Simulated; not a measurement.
The calculation used DFT PBE, scalar-relativistic, plane waves, PAW. All cells share a 420 eV cutoff and Γ-centred k meshes spaced at most about 0.3 Å⁻¹ (about 0.25 or finer for metals, 2π included). No spin polarisation.

All energies are static (0 K, no zero-point motion).

Question: Order these relaxed structures of NaH3 by energy, lowest first, with the energy over the lowest of them.
1. Space group R-3c (No. 167), trigonal, a = 5.139 Å, c = 8.961 Å. Around Na lie 12 H at 2.37–2.46 Å; H has 2 H at 1.31 Å, 2 H at 2.35 Å and 4 Na at 2.37–2.46 Å.
2. Space group C2/c (No. 15), monoclinic, a = 12.577 Å, b = 4.588 Å, c = 4.561 Å, β = 109.8°. Na has 4 H at 2.28–2.30 Å; around H on a site of symmetry 1 lies 1 H at 0.75 Å; H on a site of symmetry 2 is surrounded by 4 Na at 2.28–2.30 Å.
3. Space group Pm-3m (No. 221), cubic, a = 3.252 Å. Around Na lie 12 H at 2.30 Å; around H lie 4 Na at 2.30 Å and 8 H at 2.30 Å.

Answer: 2 (0 meV/atom), 1 (757 meV/atom), 3 (926 meV/atom). Forms: cell 2 C2/c; cell 1 R-3c; cell 3 Cu3Au (L1_2) type, Pm-3m. Counting H atoms around Na (those within 1.25 times the shortest such distance or 1.15 times the sum of covalent radii): cell 2 has Na 4; cell 1 has Na 12; cell 3 has Na 12. Cell 2 holds H–H pairs as short as in free H₂ molecules (shortest 0.75 Å) (bonds between like non-metal atoms; other contacts aren't counted). All come from invented guesses.

Weakly bound directions are ill-defined at this level, which has no dispersion term (C2/c), and this can change margins and order among such cells. With hydrogen, zero-point motion can shift such differences by 10 meV/atom or more. Cells relaxed within their symmetry can be saddle points. Some types were kept out of the candidates beforehand, so the set may lack a known form.
